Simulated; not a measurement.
These are results of DFT PBE, scalar-relativistic, plane waves, PAW, and for the lanthanide a 4f-in-core norm-conserving potential, in the program, not measurements. Settings: cutoff 690 eV, Γ-centred meshes spaced at most about 0.3 Å⁻¹, and about 0.25 Å⁻¹ or finer for metals (2π included), Gaussian smearing. No spin polarisation.

Temperature and zero-point effects are left out.

**Question.** Which of these relaxed structures of Sm₂B₂Rh is the lowest in energy?
1.

```xyz
5
Lattice="5.2741 0.0000 0.0000 0.0000 5.2741 0.0000 0.0000 0.0000 3.1937" Properties=species:S:1:pos:R:3 pbc="T T T"
Sm    0.0000    2.6370    1.5968
Sm    2.6370    0.0000    1.5968
B     2.6370    2.6370    0.8009
B     2.6370    2.6370    2.3928
Rh    0.0000    0.0000    0.0000
```

2.

```xyz
5
Lattice="4.8095 0.0000 0.0000 -2.4047 4.1651 0.0000 0.0000 0.0000 5.4597" Properties=species:S:1:pos:R:3 pbc="T T T"
Sm    0.0000    2.7768    2.7299
Sm    2.4047    1.3884    2.7299
B     0.0000    0.0000    3.5090
B     0.0000    0.0000    1.9507
Rh    0.0000    0.0000    0.0000
```

3.

```xyz
5
Lattice="3.6528 0.0000 0.0000 -1.8264 3.1634 0.0000 0.0000 0.0000 8.8423" Properties=species:S:1:pos:R:3 pbc="T T T"
Sm    0.0000    0.0000    7.2128
Sm    0.0000    0.0000    1.6295
B     0.0000    2.1090    4.4211
B     1.8264    1.0545    4.4211
Rh    0.0000    0.0000    4.4211
```

**Answer.** 1. The next of these, cell 3, lies 0.48 eV/atom higher. Forms: cell 1 P4/mmm; cell 3 P6/mmm; cell 2 P6/mmm. Counting B atoms around Rh and Sm (those within 1.25 times the shortest such distance or 1.15 times the sum of covalent radii, 1.27 where that leaves under three; a plus sign parts nearer from farther groups; the shortest distance is added where it exceeds 1.18 times the sum of covalent radii): cell 1 has Sm 4, Rh 8+8 from 3.8 Å; cell 3 has Sm 6 from 3.5 Å, Rh 6; cell 2 has Sm 6, Rh 2. Cell 1 holds B–B chains (shortest 1.59 Å); cell 2 holds B–B pairs (shortest 1.56 Å) (bonds between like non-metal atoms; other contacts aren't counted). All come from invented guesses. The lowest form computed isn't among them: it has space group P-3m1 (No. 164), 18.8 Å³/atom and lies 44 meV/atom below the best shown.

Cells relaxed within their symmetry can be saddle points. Some candidate types were left out of the draw beforehand, so a known form may be missing.

The lanthanide is trivalent by construction, without f bands, f moments or other valences.
